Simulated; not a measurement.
Level of theory: DFT PBE, scalar-relativistic, plane waves, PAW. All cells share a 420 eV cutoff and Γ-centred k meshes spaced at most about 0.3 Å⁻¹ (about 0.25 or finer for metals, 2π included). No spin polarisation.

Temperature and zero-point effects are left out.

Two relaxed structures of Mg₃SeO:

A.

```
Mg Se O
1.0
     4.10835    0.00000    0.00000
     0.00000    4.10835    0.00000
     0.00000    0.00000    6.93626
Mg Se O
3 1 1
Direct
  0.50000 0.00000 0.32550
  0.50000 0.50000 0.93549
  0.00000 0.50000 0.32550
  0.50000 0.50000 0.56445
  0.00000 0.00000 0.28665
```

B.

```
Mg Se O
1.0
     4.43654    0.00000    0.00000
     0.00000    4.43654    0.00000
     0.00000    0.00000    4.43654
Mg Se O
3 1 1
Direct
  0.00000 0.50000 0.50000
  0.50000 0.00000 0.50000
  0.50000 0.50000 0.00000
  0.00000 0.00000 0.00000
  0.50000 0.50000 0.50000
```

Question: Which is lower in energy, and by how much?

Answer: A is lower, by 113 meV/atom. A has space group P4mm (No. 99), 23.4 Å³/atom and no gap on its mesh; B has the antiperovskite type, space group Pm-3m (No. 221), 17.5 Å³/atom and no gap. Counting O or Se atoms around Mg (for each partner element, those within 1.25 times its shortest distance or 1.15 times the sum of covalent radii, where it is the nearest in units of that sum or under 1.3; a slash parts the counts of unlike sites), A has Mg 1/4 and B has Mg 6. The lower one is the more open, so pressure narrows the difference. In A, Mg on a site of symmetry 2mm is surrounded by 2 O at 2.07 Å and 2 Se at 2.64 Å; around Se lie 5 Mg at 2.57–2.64 Å; O has 4 Mg at 2.07 Å; 1 more site not described. In B, Mg is surrounded by 2 O at 2.22 Å, 4 Se at 3.14 Å and 8 Mg at 3.14 Å; Se has 12 Mg at 3.14 Å; O has 6 Mg at 2.22 Å. Both come from invented guesses.

Cells relaxed within their symmetry can be saddle points.
